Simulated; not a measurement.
Runs of the program on PdS2. Symmetry: P-3m1, No. 164, trigonal system. Conventional cell: a = 3.514 Å, b = 3.514 Å, c = 5.669 Å, α = 90.00°, β = 90.00°, γ = 120.00°. Around Pd (site symmetry -3m) lie 6 S at 2.48 Å. S (site symmetry 3m) has 3 Pd at 2.48 Å as nearest neighbours. The cell comes from a database or a generator and needn't be the stable form of this composition.

```tsv
level	spin	U	fixed moment (μB)	cutoff (eV)	hubbard projectors	double counting	gap on the mesh (eV)	pressure (GPa)	moment (μB)	largest force (eV/Å)
r2SCAN	collinear, ferromagnetic start	-	1	500	-	-	-	(a)	1.00	0.99
r2SCAN	collinear, ferromagnetic start	-	-	500	-	-	0.36	-8.5	0.00	1.62
LDA+U	collinear, ferromagnetic start	Pd d U = 5 eV	4	420	ortho-atomic (the default)	fll (the default)	-	1.1	4.00	(b)
r2SCAN	collinear, program default start	-	-	500	-	-	0.36	-8.5	0.00	1.62
LDA+U	collinear, ferromagnetic start	Pd d U = 5 eV	-	420	ortho-atomic (the default)	fll (the default)	none	-12.6	0.00	1.65
```

Alike in all rows: task single point; potentials or basis built-in PAW; cell as given; k mesh 6 × 6 × 4; smearing gaussian 0.05 eV.

Problem. Estimate the missing entries.

Solution. (a) -7.2; (b) 0.40.

Caveats: the magnetic or orbital state may not be the lowest; the PAW data sets come from PBE, with cores solved anew for the run's functional, which leaves a small shift of forces and pressure; forces of over 1 eV/Å show positions far from the minimum, so gaps and moduli don't describe the material at rest (some runs); the total moment is fixed, so each spin has its own Fermi level (some runs); the thresholds are loose for stress (some runs); the starting moments weren't kept (some runs).

A k mesh can miss the band edges, and the runs leave out spin-orbit coupling on Pd.

A gap of «none» marks a metal or a gap under the smearing width.

Wall time of the runs with 3 atoms in the input: LDA+U single point (2 runs), 1.7 to 1.8 s each; r2SCAN single point (3 runs), 2.3 to 5.1 s each. They ran on 2 threads of Intel Xeon 6975P-C (Granite Rapids). Launch command: `dft run input.yaml --threads 2 --pin off --max-ram 5632MiB --backend cpu --events-out ev --progress --plain --runs-dir out`. This isn't a like-for-like benchmark. The hosts were shared with other jobs. The program was a development build.
